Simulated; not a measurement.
MgO built on the NiAs prototype, relaxed with r2SCAN: space group P6_3/mmc (No. 194), hexagonal; conventional cell a = 2.923 Å, c = 5.092 Å, 9.42 Å³ an atom. Mg is surrounded by 6 O at 2.11 Å; O is surrounded by 6 Mg at 2.11 Å. The primitive cell holds 4 atoms in 37.68 Å³. The calculation is spin-unpolarised, and the structure need not be a phase that has been made.

Computed values: PBE gives a gap of 4.47 eV and PBE0 (25 % exact exchange) 6.94 eV; one over PBE's mean ε∞ is 0.312. HSE06 (9×9×4) gives a least gap of 6.20 eV, direct. PBEsol's static dielectric constant, on its own cell and averaged over directions, is 11.0.

**What is the density?** The cell holds 2 Mg, 2 O: M = 2×24.305 + 2×15.999 = 80.61 u in V = 37.68 Å³. ρ = 1.66054 × M/V = 1.66054 × 80.61/37.68 = 3.552 g/cm³, for the static r2SCAN lattice.

**Taking the gap as linear in the share of unscreened exchange, estimate the gap of the hybrid whose share is 1/ε∞.** The slope is (6.94 − 4.47)/0.25 = 9.88 eV per unit share, so E_g ≈ 4.47 + 9.88 × 0.312 = 7.55 eV. The run with that share gives 7.57 eV (9×9×4 mesh), +0.02 eV from the straight line.

**At what wavelength does absorption set in by HSE06, excitons left aside?** λ = 1239.84 eV nm/E: 200 nm for the least gap. That lies in the ultraviolet, so by this gap the crystal is transparent to visible light.

**As a gate dielectric 5 nm thick, what equivalent oxide thickness and capacitance would it have, with 3.9 for amorphous SiO₂?** EOT = t × 3.9/κ = 5 × 3.9/11.0 = 1.77 nm; C/A = ε₀κ/t = 8.854 × 11.0/5 = 19.5 fF/µm². This takes the ideal crystal's mean κ, without interface layers.

The meshes of the hybrids are coarse, so their gaps aren't converged to the digits shown.

Time and hardware: 10 timed runs behind this needed 1.8 to 84 s of wall time each (median 18 s), on 2 threads of Intel Xeon Platinum 8488C (Sapphire Rapids). For example: PBE band structure (4 atoms), 1.9 s; PBEsol relaxation (4 atoms), 7.3 s; r2SCAN relaxation (4 atoms), 11 s; PBEsol phonon run, 33 s; PBE0 single point (4 atoms), 62 s; HSE06 single point (4 atoms), 66 s. Each time covers all that its run computed. The hosts were shared, and the program was a development build.
